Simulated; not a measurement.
input.yaml

```yaml
crystal:
  lattice:
    - [2.487165021, 0.0, 0.0]
    - [-1.2435825105, 2.1539480915, 0.0]
    - [0.0, 0.0, 8.0597111895]
  atoms:
    - { symbol: Co, position: [0.0, 0.0, 1.0], spin: 1.653 }
    - { symbol: Co, position: [1.0, 1.0, 0.5], spin: 1.653 }
    - { symbol: Co, position: [0.3333333333, 0.6666666667, 0.25], spin: 1.672 }
    - { symbol: Co, position: [0.6666666667, 0.3333333333, 0.75], spin: 1.672 }
hamiltonian:
  xc: pbesol
  pseudopotentials:
    kind: paw
    paw:
      Co: "pseudopotentials/Co.paw"
basis:
  ecutwfc: 420
  fft_grid_basis: typed
kpoints:
  mp_grid: { grid: [16, 16, 5], shift: [0, 0, 0] }
magnetization:
  spin_polarized: true
scf:
  occupations: { method: fermi_dirac, width: 0.05 }
  lower_state_search: "off"
output:
  stress: true
```

and its output:

```
Warning: the record states the generating functional pbe (its physics header spells it `PBE`), which answers neither for hamiltonian.xc's functional nor for the pbesol family's — results may be inconsistent (PPs are generated against a specific XC)
Engine: dft, aarch64-unknown-linux-gnu
Pseudopotentials: kind: paw
Pseudopotential: Co, paw, valence charge 17, recommended cutoff 420 eV (normal) 
Functional definition: PBEsol
  exchange = pbesol_x
  correlation = pbesol_c
Crystal: 4 atoms, lattice volume = 43.178 Å³
Basis set: ecut = 420 eV, 813 PW (Γ)
Bands: 45, of which v1, the nominal top of the filled ones, is band 34 counted from 1 (33 counted from 0)
Symmetry: 24 space group operations
Space group: P63/mmc (ITA 194), of the structure as read, at distance tolerance 3.5e-5 Å
Magnetic group: BNS 194.263 (UNI 1493), of the structure as read, at distance tolerance 3.5e-5 Å
k-points: 90 of 1280
Non-local potential: Co, projectors of the file, l = 0: 3, l = 1: 2, l = 2: 3, l = 3: 1
PAW form: soft (Blöchl's): semilocal exchange-correlation on the pseudo side does not see the compensation charge
PAW frozen core: Co, regenerated for the run's functional, and the local potential with it (the file was generated under x = pbe(κ = 0.804, μ = 0.2195149727645171), c = pbe(β = 0.06672455060314922))
PAW one-centre angular grid: Co, 590 points (default); XC on 64 Gauss nodes
Initial density: superposition of atomic densities (chi_scale 0.1, normalization cell)
Starting moments: Σ|m| = 6.65 μB on 4 of 4 sites
Initial wavefunctions: pseudopotential atomic-orbital guess
Functional: x = pbesol(κ = 0.804, μ = 0.12345679012345678), c = pbesol(β = 0.046)
iter 1 solved again at ethr=1.66e-3 eV; its pass at ethr=3.10e-3 eV (dr2=1.13e0 eV) is discarded
SCF iter   1: F=—  HF=-20371.831002 eV  |F-HF|=—  |Δ(HF+E_count)|=         —  Δρ=7.00e-2 (↑1.37e-2 ↓7.00e-2)  dr2=1.14e0  dr2_m=5.08e-1  M=6.307 μB ∫|m|=6.437 μB  β_m=1.00  ethr=1.66e-3  ⟨swp⟩=1.2  Hψ=36215  notcnv=0
spin=Collinear: Kerker preconditioning applied to the charge; magnetization (m = ρ↑ − ρ↓) channel mixes plain (no charge-response kernel on spin).
SCF iter   2: F=—  HF=-20371.675460 eV  |F-HF|=—  |Δ(HF+E_count)|=   1.56e-1  Δρ=2.27e-2 (↑3.92e-3 ↓2.27e-2)  dr2=1.57e-1  dr2_m=4.62e-2  M=6.302 μB ∫|m|=6.686 μB  β_m=1.00  ethr=1.66e-3  ⟨swp⟩=2.0  Hψ=11569  notcnv=0
SCF iter   3: F=—  HF=-20371.713188 eV  |F-HF|=—  |Δ(HF+E_count)|=   3.77e-2  Δρ=1.90e-2 (↑5.88e-3 ↓1.90e-2)  dr2=2.04e-1  dr2_m=2.26e-2  M=6.320 μB ∫|m|=6.781 μB  β_m=0.30  ethr=2.32e-4  ⟨swp⟩=2.3  Hψ=12949  notcnv=0  defer=190
SCF iter   4: F=—  HF=-20371.803689 eV  |F-HF|=—  |Δ(HF+E_count)|=   9.05e-2  Δρ=6.35e-3 (↑4.21e-3 ↓6.35e-3)  dr2=1.11e-2  dr2_m=7.45e-3  M=6.346 μB ∫|m|=6.828 μB  β_m=1.00  ethr=2.32e-4  ⟨swp⟩=2.0  Hψ=9456  notcnv=0  defer=190
SCF iter   5: F=—  HF=-20371.852256 eV  |F-HF|=—  |Δ(HF+E_count)|=   4.86e-2  Δρ=4.79e-3 (↑4.79e-3 ↓3.86e-3)  dr2=1.79e-2  dr2_m=9.27e-4  M=6.356 μB ∫|m|=6.864 μB  β_m=0.30  ethr=1.64e-5  ⟨swp⟩=2.1  Hψ=15804  notcnv=0  defer=190
SCF iter   6: F=—  HF=-20371.878165 eV  |F-HF|=—  |Δ(HF+E_count)|=   2.59e-2  Δρ=4.01e-3 (↑4.01e-3 ↓6.63e-4)  dr2=4.78e-3  dr2_m=1.38e-3  M=6.373 μB ∫|m|=6.893 μB  β_m=1.00  ethr=1.64e-5  ⟨swp⟩=2.8  Hψ=14028  notcnv=0  defer=190
SCF iter   7: F=—  HF=-20371.889053 eV  |F-HF|=—  |Δ(HF+E_count)|=   1.09e-2  Δρ=1.38e-3 (↑1.03e-3 ↓1.38e-3)  dr2=1.81e-4  dr2_m=4.62e-4  M=6.387 μB ∫|m|=6.922 μB  β_m=1.00  ethr=7.03e-6  ⟨swp⟩=2.0  Hψ=9198  notcnv=0  defer=190
SCF iter   8: F=—  HF=-20371.898307 eV  |F-HF|=—  |Δ(HF+E_count)|=   9.25e-3  Δρ=2.20e-3 (↑8.11e-4 ↓2.20e-3)  dr2=1.46e-3  dr2_m=2.43e-4  M=6.399 μB ∫|m|=6.944 μB  β_m=1.00  ethr=2.67e-7  ⟨swp⟩=2.0  Hψ=14337  notcnv=0  defer=190
SCF iter   9: F=—  HF=-20371.903819 eV  |F-HF|=—  |Δ(HF+E_count)|=   5.51e-3  Δρ=1.00e-3 (↑1.79e-4 ↓1.00e-3)  dr2=1.84e-4  dr2_m=1.27e-4  M=6.408 μB ∫|m|=6.959 μB  β_m=0.30  ethr=2.67e-7  ⟨swp⟩=2.0  Hψ=13106  notcnv=0  defer=190
Mixer restart at iter 9: flushing history
spin-set hold released at iteration 9 (site moments contracting): the magnetisation degrees of freedom join the quasi-Newton model from the next iteration; the mixer history was flushed
SCF iter  10: F=—  HF=-20371.907398 eV  |F-HF|=—  |Δ(HF+E_count)|=   3.58e-3  Δρ=1.19e-3 (↑4.47e-4 ↓1.19e-3)  dr2=1.74e-4  dr2_m=2.55e-4  M=6.415 μB ∫|m|=6.970 μB  β_m=0.65  ethr=2.67e-7  ⟨swp⟩=2.2  Hψ=12997  notcnv=0  defer=190
SCF iter  11: F=—  HF=-20371.912307 eV  |F-HF|=—  |Δ(HF+E_count)|=   4.91e-3  Δρ=6.79e-3 (↑2.16e-3 ↓6.79e-3)  dr2=2.83e-2  dr2_m=2.59e-3  M=6.439 μB ∫|m|=7.009 μB  β_m=0.37  ethr=2.55e-7  ⟨swp⟩=2.1  Hψ=14513  notcnv=0  defer=190  recentre
SCF iter  12: F=—  HF=-20371.911282 eV  |F-HF|=—  |Δ(HF+E_count)|=   1.02e-3  Δρ=1.04e-3 (↑9.42e-4 ↓1.04e-3)  dr2=2.06e-4  dr2_m=3.30e-4  M=6.437 μB ∫|m|=7.005 μB  β_m=0.64  ethr=2.55e-7  ⟨swp⟩=2.0  Hψ=14712  notcnv=0  defer=189
SCF iter  13: F=—  HF=-20371.911354 eV  |F-HF|=—  |Δ(HF+E_count)|=   7.14e-5  Δρ=3.08e-4 (↑1.37e-4 ↓3.08e-4)  dr2=4.16e-5  dr2_m=3.16e-6  M=6.444 μB ∫|m|=7.018 μB  β_m=0.55  ethr=2.55e-7  ⟨swp⟩=2.0  Hψ=11176  notcnv=0  defer=189
SCF iter  14: F=—  HF=-20371.911353 eV  |F-HF|=—  |Δ(HF+E_count)|=   9.13e-7  Δρ=1.49e-4 (↑1.49e-4 ↓8.01e-5)  dr2=1.16e-5  dr2_m=6.03e-7  M=6.444 μB ∫|m|=7.018 μB  β_m=0.48  ethr=6.11e-8  ⟨swp⟩=2.0  Hψ=12396  notcnv=0  defer=189
SCF iter  15: F=—  HF=-20371.911351 eV  |F-HF|=—  |Δ(HF+E_count)|=   1.30e-6  Δρ=6.55e-5 (↑6.55e-5 ↓4.09e-5)  dr2=2.56e-6  dr2_m=1.35e-7  M=6.444 μB ∫|m|=7.018 μB  β_m=0.67  ethr=1.70e-8  ⟨swp⟩=1.1  Hψ=8116  notcnv=0  defer=189
iter 16 met the thresholds in force, and the SCF goes on: an eigenvalue changes by 1.00 meV, over its tolerance of 0.50 meV (output.eigenvalues, Limitations)
SCF iter  16: F=-20371.911351 eV  HF=-20371.911351 eV  |F-HF|=4.93e-8  |Δ(HF+E_count)|=   4.08e-7  Δρ=1.29e-5 (↑5.32e-6 ↓1.29e-5)  dr2=7.03e-8  dr2_m=1.63e-8  M=6.444 μB ∫|m|=7.018 μB  β_m=0.84  ethr=1.47e-10  ⟨swp⟩=3.0  Hψ=29857  notcnv=0
SCF iter  17: F=-20371.911351 eV  HF=-20371.911351 eV  |F-HF|=5.04e-9  |Δ(HF+E_count)|=   1.24e-8  Δρ=2.48e-6 (↑1.60e-6 ↓2.48e-6)  dr2=5.67e-9  dr2_m=2.35e-10  M=6.444 μB ∫|m|=7.018 μB  ethr=1.03e-10  ⟨swp⟩=1.8  Hψ=22927  notcnv=0
SCF 1 converged in 17 iterations: F = -20371.911351 eV  dr2 = 5.67e-9
SCF converged after 17 iterations
an eigenvalue changed by more than its tolerance at an iteration that met the thresholds in force, so the SCF went on 1 time: the last check found none over its tolerance
Magnetization: 6.4436 μB (37.2218 up, 30.7782 down)
Absolute magnetization: 7.0201 μB (∫|ρ↑−ρ↓|, with the PAW one-centre terms)
Spin contamination: 0.0990 ħ² per cell (⟨S²⟩ above its minimum at these occupations)
Per-site moments (μB) at R_I (Å): [(1.6677577227110134, 1.0206295904383176), (1.6677577227110132, 1.0206295904383176), (1.6866231887631178, 1.0206295904383176), (1.686623188763118, 1.0206295904383176)]
Free energy (F): -20371.911351 eV
Harris-Foulkes:  -20371.911351 eV  (|F-HF|=5.04e-9)
Internal energy: -20371.880580 eV  (E = F + TS)
E sigma→0 (E₀):  -20371.895965 eV
Entropy (-TS):   -0.030771 eV (-7.693 meV/atom)
Fermi energy:    18.691852 eV
--- Per-component energies (eV) ---
  E_band       = -974.517095
  E_kinetic    = 1814.923385
  E_local      = -11297.329925  (includes V_loc(G=0)·N_el)
  E_nonlocal   = 1822.117673
  E_hartree    = 4725.034956
  E_xc         = -630.945302
  E_vxc        = -817.967352  (∫ρ·V_xc dr)
  E_paw        = -5929.502143  (= ΣΔE_a)
  E_vpaw       = -1946.328201  (= ΣTr[D̂ρ^β])
  E_aug_tail   = 0.000231  (compensation charges beyond the density's cutoff)
  E_ewald      = -10876.933132
  E_core_change = 0.753677  (= ΣΔE_core)
  E_smearing   = -0.030771  (= −TS)
  E_closure    = -0.000000  (closes the sum)
  Σ components = -20371.911351   (vs F -20371.911351, Δ=0.00e0)
--- Stress (GPa, compression-positive) ---
       -8.698160       0.000000      -0.000000
        0.000000      -8.698160      -0.000000
       -0.000000      -0.000000      -8.453315
  P = ⅓ Tr σ = -8.6165 GPa (-86.165 kbar)
```

The PBEsol equation of state behind this (4 atoms in its input) took 15 s of wall time on 2 threads (processor not recorded). The program was a development build.
